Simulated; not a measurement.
Input

```yaml
crystal:
  lattice:
    - [-4.229079463, 3.9167748344, 1.7694630306]
    - [3.9167748344, -4.229079463, 1.7694630306]
    - [2.7797365482, 2.7797365482, -2.3414495301]
  atoms:
    - { symbol: Pb, position: [0.989490549, 0.010509451, 0.0] }
    - { symbol: Pb, position: [0.760509451, 0.239490549, 0.5] }
hamiltonian:
  xc: rpbe
  pseudopotentials:
    kind: paw
    paw:
      Pb: "pseudopotentials/Pb.paw"
basis:
  ecutwfc: 420
  fft_grid_basis: typed
kpoints:
  mp_grid: { grid: [13, 13, 10], shift: [0, 0, 0] }
magnetization:
  spin_polarized: false
scf:
  occupations: { method: fermi_dirac, width: 0.1 }
  lower_state_search: "off"
output:
  stress: true
```

and its output:

```
Engine: dft, x86_64-unknown-linux-gnu
Pseudopotentials: kind: paw
Pseudopotential: Pb, paw, valence charge 14, recommended cutoff 420 eV (normal) 
Functional definition: RPBE
  parameter kappa = 0.804
  parameter beta = 0.06672455060314922
  exchange = rpbe_x(kappa = kappa, mu = beta*pi^2/3)
  correlation = pbe_c(beta = beta)
Crystal: 2 atoms, lattice volume = 74.176 Å³
Basis set: ecut = 420 eV, 1453 PW (Γ)
Bands: 18, of which v1, the nominal top of the filled ones, is band 14 counted from 1 (13 counted from 0)
Symmetry: 4 space group operations
Space group: C2/c (ITA 15), of the structure as read, at distance tolerance 4.2e-5 Å
k-points: 462 of 1690
Non-local potential: Pb, projectors of the file, l = 0: 2, l = 1: 2, l = 2: 2, l = 3: 2
PAW form: soft (Blöchl's): semilocal exchange-correlation on the pseudo side does not see the compensation charge
PAW frozen core: Pb, regenerated for the run's functional, and the local potential with it (the file was generated under x = pbe(κ = 0.804, μ = 0.2195149727645171), c = pbe(β = 0.06672455060314922))
PAW one-centre angular grid: Pb, 590 points (default); XC on 64 Gauss nodes
Initial density: superposition of atomic densities (neutral atoms: chi_scale 0, normalization atom), corrected by the library's trained network
Initial wavefunctions: pseudopotential atomic-orbital guess
Functional: x = rpbe, c = pbe(β = 0.06672455060314922)
SCF iter   1: F=—  HF=-23843.202802 eV  |F-HF|=—  |Δ(HF+E_count)|=         —  Δρ=2.06e-3  dr2=2.92e-3  ethr=1.77e-3  ⟨swp⟩=6.0  Hψ=39202  notcnv=0
SCF iter   2: F=—  HF=-23843.200407 eV  |F-HF|=—  |Δ(HF+E_count)|=   2.39e-3  Δρ=6.69e-4  dr2=3.76e-4  ethr=1.04e-5  ⟨swp⟩=2.0  Hψ=17866  notcnv=0
SCF iter   3: F=—  HF=-23843.200381 eV  |F-HF|=—  |Δ(HF+E_count)|=   2.60e-5  Δρ=2.27e-4  dr2=5.21e-5  ethr=1.34e-6  ⟨swp⟩=2.1  Hψ=14785  notcnv=0
SCF iter   4: F=—  HF=-23843.200401 eV  |F-HF|=—  |Δ(HF+E_count)|=   1.98e-5  Δρ=1.10e-4  dr2=6.16e-6  ethr=1.86e-7  ⟨swp⟩=2.0  Hψ=14853  notcnv=0
SCF iter   5: F=—  HF=-23843.200400 eV  |F-HF|=—  |Δ(HF+E_count)|=   1.67e-6  Δρ=1.32e-5  dr2=2.31e-7  ethr=2.20e-8  ⟨swp⟩=2.0  Hψ=13902  notcnv=0
SCF iter   6: F=-23843.200400 eV  HF=-23843.200400 eV  |F-HF|=7.84e-9  |Δ(HF+E_count)|=   1.01e-7  Δρ=4.61e-6  dr2=4.34e-8  ethr=3.57e-10  ⟨swp⟩=4.8  Hψ=29889  notcnv=0
SCF 1 converged in 6 iterations: F = -23843.200400 eV  dr2 = 4.34e-8
SCF converged after 6 iterations
Free energy (F): -23843.200400 eV
Harris-Foulkes:  -23843.200400 eV  (|F-HF|=7.84e-9)
Internal energy: -23843.156072 eV  (E = F + TS)
E sigma→0 (E₀):  -23843.178236 eV
Entropy (-TS):   -0.044328 eV (-22.164 meV/atom)
Fermi energy:    8.344246 eV
--- Per-component energies (eV) ---
  E_band       = -144.384648
  E_kinetic    = 573.836235
  E_local      = -2333.393391  (includes V_loc(G=0)·N_el)
  E_nonlocal   = 698.595504
  E_hartree    = 923.557972
  E_xc         = -440.278154
  E_vxc        = -261.627308  (∫ρ·V_xc dr)
  E_paw        = -20841.296318  (= ΣΔE_a)
  E_vpaw       = -668.908703  (= ΣTr[D̂ρ^β])
  E_aug_tail   = 0.000097  (compensation charges beyond the density's cutoff)
  E_ewald      = -2424.334170
  E_core_change = 0.156152  (= ΣΔE_core)
  E_smearing   = -0.044328  (= −TS)
  E_closure    = 0.000000  (closes the sum)
  Σ components = -23843.200400   (vs F -23843.200400, Δ=0.00e0)
--- Stress (GPa, compression-positive) ---
       -2.262592       0.065646      -0.142314
        0.065646      -2.262592      -0.142314
       -0.142314      -0.142314      -1.808780
  P = ⅓ Tr σ = -2.1113 GPa (-21.113 kbar)
```

Command:

```sh
dft run input.yaml --threads 2 --pin off --max-ram 5120MiB --backend cpu --events-out ev --progress --plain --runs-dir out
```

On 2 threads of Intel(R) Xeon(R) Platinum 8488C (Sapphire Rapids) (shared host) this took about 13 s of wall time and 25 s of CPU time.
